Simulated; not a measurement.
## Two states of NiIrO$_{2}$

```
CELL_PARAMETERS angstrom
3.55899 0.02409 0.00610
0.02409 3.52730 -0.03153
0.00610 -0.03153 3.56520
ATOMIC_POSITIONS crystal
Ni 0.51680 0.49750 0.51779
Ir 0.99336 0.98900 0.01783
O 0.99255 0.49939 0.01046
O 0.00747 0.98949 0.51763
```

Method: PBE, with U_eff = 4.91 eV on Ni d (all-electron-ortho-atomic projectors); PAW, plane waves to 420 eV, 5×5×5 (shifted by 0, 0.5, 0 steps) mesh, gaussian occupations (width 0.1486 eV), atoms fixed.

State A: no moments (no spin polarisation). State B: Ni1 up (collinear spin).

Question: Which state is lower, and how do they differ?

Answer: State B is lower by 323.8 meV an atom at zero smearing; in free energy at this smearing B lies -318.8 meV an atom from A.

```json
{"state": "A", "free energy (meV/atom)": "318.8", "largest moment in a small sphere (μB)": "0.00", "net moment (μB/cell)": "0.00", "gap on mesh (eV)": "metal", "pressure (GPa)": "47.0", "largest force (eV/Å)": "2.85"}
{"state": "B", "free energy (meV/atom)": "0.0", "largest moment in a small sphere (μB)": "0.96", "net moment (μB/cell)": "1.01", "gap on mesh (eV)": "metal", "pressure (GPa)": "53.3", "largest force (eV/Å)": "3.07"}
```

Origin: a cell with a point defect, so it need not be a known compound. Caveats: another magnetic order, which this cell may not hold, can open a gap; the k mesh is coarse if the cell is a metal; atoms or cell far from equilibrium; odd electron count without spin polarisation, so a magnetic state may lie lower.

Of two timed runs behind this (inputs of 4 atoms), the shorter took 50 s of wall time and the longer 95 s, on one thread (processor not recorded). Launch command: `dft run input.yaml --threads 1 --pin off --max-ram 2560MiB --backend cpu --events-out ev --progress --plain --runs-dir out`. The program was a development build.
